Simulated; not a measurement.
Input

```yaml
crystal:
  lattice:
    - [2.317401448, 0.0, 0.0]
    - [-1.158700724, 2.0069285247, 0.0]
    - [0.0, 0.0, 7.5978671006]
  atoms:
    - { symbol: Ni, position: [1.0, 1.0, 0.0], spin: 0.616 }
    - { symbol: Ni, position: [1.0, 1.0, 0.5], spin: 0.616 }
    - { symbol: Ni, position: [0.3333333333, 0.6666666667, 0.25], spin: 0.63 }
    - { symbol: Ni, position: [0.6666666667, 0.3333333333, 0.75], spin: 0.63 }
hamiltonian:
  xc: lda
  pseudopotentials:
    kind: paw
    paw:
      Ni: "pseudopotentials/Ni.paw"
basis:
  ecutwfc: 420
  fft_grid_basis: typed
kpoints:
  mp_grid: { grid: [17, 17, 5], shift: [0, 0, 0] }
magnetization:
  spin_polarized: true
scf:
  occupations: { method: fermi_dirac, width: 0.05 }
  lower_state_search: "off"
output:
  stress: true
  write_density: true
  write_potential: true
  elf: true
  volumetric_format: npy
```

Output

```
Warning: the record states the generating functional pbe (its physics header spells it `PBE`), which answers neither for hamiltonian.xc's functional nor for the lda family's — results may be inconsistent (PPs are generated against a specific XC)
Engine: dft, aarch64-unknown-linux-gnu
Pseudopotentials: kind: paw
Pseudopotential: Ni, paw, valence charge 18, recommended cutoff 420 eV (normal) 
Functional definition: SPW92
  exchange = slater_x
  correlation = pw_c
Crystal: 4 atoms, lattice volume = 35.337 Å³
Basis set: ecut = 420 eV, 673 PW (Γ)
Bands: 45, of which v1, the nominal top of the filled ones, is band 36 counted from 1 (35 counted from 0)
Symmetry: 24 space group operations
Space group: P63/mmc (ITA 194), of the structure as read, at distance tolerance 3.3e-5 Å
Magnetic group: BNS 194.263 (UNI 1493), of the structure as read, at distance tolerance 3.3e-5 Å
k-points: 99 of 1445
Non-local potential: Ni, projectors of the file, l = 0: 3, l = 1: 2, l = 2: 3, l = 3: 1
PAW form: soft (Blöchl's): semilocal exchange-correlation on the pseudo side does not see the compensation charge
PAW frozen core: Ni, regenerated for the run's functional, and the local potential with it (the file was generated under x = pbe(κ = 0.804, μ = 0.2195149727645171), c = pbe(β = 0.06672455060314922))
PAW one-centre angular grid: Ni, 590 points (default); XC on 64 Gauss nodes
Initial density: superposition of atomic densities (chi_scale 0.1, normalization cell)
Starting moments: Σ|m| = 2.492 μB on 4 of 4 sites
Initial wavefunctions: pseudopotential atomic-orbital guess
Functional: x = slater, c = lda
iter 1 solved again at ethr=4.53e-4 eV; its pass at ethr=3.10e-3 eV (dr2=3.26e-1 eV) is discarded
SCF iter   1: F=—  HF=-23092.970275 eV  |F-HF|=—  |Δ(HF+E_count)|=         —  Δρ=3.18e-2 (↑1.28e-2 ↓3.18e-2)  dr2=3.30e-1  dr2_m=4.17e-2  M=2.210 μB ∫|m|=2.283 μB  β_m=0.30  ethr=4.53e-4  ⟨swp⟩=1.5  Hψ=39888  notcnv=0
SCF iter   2: F=—  HF=-23092.868181 eV  |F-HF|=—  |Δ(HF+E_count)|=   1.02e-1  Δρ=1.24e-2 (↑9.58e-3 ↓1.24e-2)  dr2=2.33e-2  dr2_m=2.14e-2  M=2.179 μB ∫|m|=2.279 μB  β_m=0.30  ethr=4.53e-4  ⟨swp⟩=2.2  Hψ=13990  notcnv=0
SCF iter   3: F=—  HF=-23092.878900 eV  |F-HF|=—  |Δ(HF+E_count)|=   1.07e-2  Δρ=1.79e-2 (↑1.12e-2 ↓1.79e-2)  dr2=1.81e-1  dr2_m=1.95e-2  M=2.168 μB ∫|m|=2.288 μB  β_m=0.30  ethr=3.24e-5  ⟨swp⟩=2.1  Hψ=16173  notcnv=0  defer=181
SCF iter   4: F=—  HF=-23092.884313 eV  |F-HF|=—  |Δ(HF+E_count)|=   5.41e-3  Δρ=1.71e-2 (↑9.88e-3 ↓1.71e-2)  dr2=1.64e-1  dr2_m=1.50e-2  M=2.166 μB ∫|m|=2.302 μB  β_m=0.30  ethr=3.24e-5  ⟨swp⟩=2.1  Hψ=13533  notcnv=0  defer=248
SCF iter   5: F=—  HF=-23092.892648 eV  |F-HF|=—  |Δ(HF+E_count)|=   8.34e-3  Δρ=5.76e-3 (↑5.76e-3 ↓2.32e-3)  dr2=4.97e-3  dr2_m=4.37e-3  M=2.161 μB ∫|m|=2.309 μB  β_m=0.30  ethr=3.24e-5  ⟨swp⟩=2.7  Hψ=15318  notcnv=0  defer=411
SCF iter   6: F=—  HF=-23092.895028 eV  |F-HF|=—  |Δ(HF+E_count)|=   2.38e-3  Δρ=4.21e-3 (↑4.21e-3 ↓2.07e-3)  dr2=1.58e-3  dr2_m=2.93e-3  M=2.163 μB ∫|m|=2.320 μB  β_m=0.30  ethr=6.90e-6  ⟨swp⟩=1.0  Hψ=8728  notcnv=0  defer=412
...
iter 13 did not close the SCF: its close was put off for a magnetic moment that had not settled (scf_convergence_deferred on its scf_iter line)
SCF iter  13: F=-23092.897090 eV  HF=-23092.897090 eV  |F-HF|=9.43e-9  |Δ(HF+E_count)|=   1.94e-7  Δρ=1.01e-5 (↑6.21e-6 ↓1.01e-5)  dr2=1.81e-8  dr2_m=1.11e-8  M=2.182 μB ∫|m|=2.374 μB  β_m=0.67  ethr=1.39e-10  ⟨swp⟩=12.5  Hψ=69881  notcnv=0
SCF iter  14: F=-23092.897090 eV  HF=-23092.897090 eV  |F-HF|=4.52e-9  |Δ(HF+E_count)|=   7.52e-9  Δρ=3.25e-6 (↑1.09e-6 ↓3.25e-6)  dr2=5.35e-9  dr2_m=7.88e-10  M=2.182 μB ∫|m|=2.374 μB  ethr=2.52e-11  ⟨swp⟩=6.9  Hψ=56751  notcnv=0
SCF 1 converged in 14 iterations: F = -23092.897090 eV  dr2 = 5.35e-9
SCF converged after 14 iterations
Magnetization: 2.1821 μB (37.0911 up, 34.9089 down)
Absolute magnetization: 2.3773 μB (∫|ρ↑−ρ↓|, with the PAW one-centre terms)
Spin contamination: 0.0107 ħ² per cell (⟨S²⟩ above its minimum at these occupations)
Per-site moments (μB) at R_I (Å): [(0.5582971107442598, 0.9559280972917019), (0.5582971107442598, 0.9559280972917019), (0.5764499528661223, 0.9559280972917019), (0.5764499528661228, 0.9559280972917019)]
Free energy (F): -23092.897090 eV
Harris-Foulkes:  -23092.897090 eV  (|F-HF|=4.52e-9)
Internal energy: -23092.846340 eV  (E = F + TS)
E sigma→0 (E₀):  -23092.871715 eV
Entropy (-TS):   -0.050750 eV (-12.688 meV/atom)
Fermi energy:    22.998821 eV
--- Per-component energies (eV) ---
  E_band       = -809.932720
  E_kinetic    = 1151.422638
  E_local      = -12359.861973  (includes V_loc(G=0)·N_el)
  E_nonlocal   = 2550.885248
  E_hartree    = 5194.103849
  E_xc         = -347.792308
  E_vxc        = -450.416988  (∫ρ·V_xc dr)
  E_paw        = -6246.601177  (= ΣΔE_a)
  E_vpaw       = -2090.170862  (= ΣTr[D̂ρ^β])
  E_aug_tail   = 0.001360  (compensation charges beyond the density's cutoff)
  E_ewald      = -13036.740458
  E_core_change = 1.736482  (= ΣΔE_core)
  E_smearing   = -0.050750  (= −TS)
  E_closure    = 0.000000  (closes the sum)
  Σ components = -23092.897090   (vs F -23092.897090, Δ=0.00e0)
--- Stress (GPa, compression-positive) ---
       44.438918       0.000000       0.000000
       -0.000000      44.438918       0.000000
        0.000000       0.000000      44.173905
  P = ⅓ Tr σ = 44.3506 GPa (443.506 kbar)
--- Band table (eV; the first three rows and the last of 198) ---
  k-point 0 ↑: bands = ["-80.1745", "-80.1439", "-80.1142", "-80.0835", "-41.1791", "-40.9641", "-40.9262", "-40.7868", "-40.7868", "-40.7649", "-40.7649", "-40.7404", "-40.7404", "-40.7184", "-40.7184", "-40.7070", "12.3460", "14.8828", "14.8895", "16.8329", "19.5101", "19.5659", "19.9740", "19.9740", "19.9820", "20.0011", "20.0011", "20.2823", "20.2823", "20.3592", "20.3592", "21.2929", "21.2929", "21.6756", "21.6756", "21.9976", "21.9976", "22.2067", "22.4719", "22.4719", "30.2483", "39.4897", "39.5164", "46.9445", "47.5685"]
  k-point 1 ↑: bands = ["-80.1725", "-80.1489", "-80.1091", "-80.0854", "-41.1678", "-41.0201", "-40.8698", "-40.7853", "-40.7853", "-40.7684", "-40.7684", "-40.7369", "-40.7369", "-40.7198", "-40.7198", "-40.7186", "12.4604", "14.0612", "15.6970", "16.7995", "19.5835", "19.6825", "19.9474", "19.9950", "19.9950", "20.0255", "20.0255", "20.2501", "20.2501", "20.3216", "20.3216", "21.3336", "21.3336", "21.6347", "21.6347", "21.8111", "22.0589", "22.0589", "22.4349", "22.4349", "30.8716", "36.9393", "42.1489", "47.0107", "47.4973"]
  k-point 2 ↑: bands = ["-80.1669", "-80.1583", "-80.0997", "-80.0911", "-41.1350", "-41.0840", "-40.8048", "-40.7812", "-40.7812", "-40.7750", "-40.7750", "-40.7524", "-40.7302", "-40.7302", "-40.7240", "-40.7240", "12.7986", "13.3436", "16.3202", "16.6626", "19.7175", "19.8514", "20.0496", "20.0496", "20.0773", "20.0773", "20.1457", "20.1920", "20.1920", "20.2358", "20.2358", "20.9528", "21.4313", "21.4313", "21.5425", "21.5425", "22.1927", "22.1927", "22.3329", "22.3329", "32.4456", "34.5465", "44.7675", "47.0003", "47.1929"]
  k-point 98 ↓: bands = ["-79.3717", "-79.3714", "-79.3624", "-79.3622", "-40.4254", "-40.4235", "-40.4030", "-40.3873", "-40.3449", "-40.3338", "-40.3131", "-40.2957", "-40.1789", "-40.1666", "-40.1554", "-40.1435", "18.5025", "18.5576", "18.7036", "18.7800", "18.8908", "19.0075", "19.0389", "19.0927", "20.0431", "20.0898", "20.1295", "20.2172", "21.4362", "21.4874", "22.0801", "22.1377", "22.8660", "22.9485", "23.0833", "23.1108", "28.3032", "28.4788", "29.3938", "29.4000", "30.8172", "31.0957", "33.1356", "33.4359", "35.3339"]
```

Cost: the run behind this (4 atoms in its input) took 17 s on 2 threads of Arm Neoverse V2. The host was shared, so the time is rough. The program was a development build.
